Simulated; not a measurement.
# Formation energy of ZrAl₃

```
CELL_PARAMETERS angstrom
4.10443 0.00000 0.00000
0.00000 4.10443 0.00000
0.00000 0.00000 4.10443
ATOMIC_POSITIONS crystal
Zr 0.00000 0.00000 0.00000
Al 0.00000 0.50000 0.50000
Al 0.50000 0.00000 0.50000
Al 0.50000 0.50000 0.00000
```

The cell comes from a relaxation on PAW files under the same functional, begun from a database entry that needn't be the ground state.

Computed with an electronic-structure code; functional PBE, scalar-relativistic. Settings: a Γ-centred 9×9×9 k mesh, Fermi–Dirac smearing of 0.05 eV, no spin polarisation. Methods: LAPW: all electrons, basis error target 0.5 meV/atom; PAW: frozen-core files, cutoff 420 eV; norm-conserving: pseudopotentials, cutoff 898 eV.

The elements are taken as Al fcc, Zr hcp, each relaxed on PAW files under the same functional and computed by the same method as the compound; zero-point and thermal terms are left out.

The norm-conserving files are those that the library serves for this functional.

Task: What is the formation energy by LAPW, and how far do the other methods lie from it?

Result: -0.462 eV/atom; PAW +0.4 meV/atom; norm-conserving +0.3 meV/atom. The compound is bound against these elements; other compounds of the system weren't compared.

Task: Give the LAPW value for one formula unit in kJ/mol.

Result: -0.462 eV/atom × 4 atoms × 96.485 kJ/(mol·eV) = -178.3 kJ/mol, at zero temperature and without zero-point motion.

Cost: 3 timed runs behind this (inputs of 4 atoms) took 2.7 to 33 s of wall time each, on one thread of Intel Xeon Platinum 8375C (Ice Lake). Launch command: `dft run input.yaml --threads 1 --pin off --max-ram 3072MiB --backend cpu --events-out ev --progress --plain --runs-dir out`. The hosts were shared, and the program was a development build.
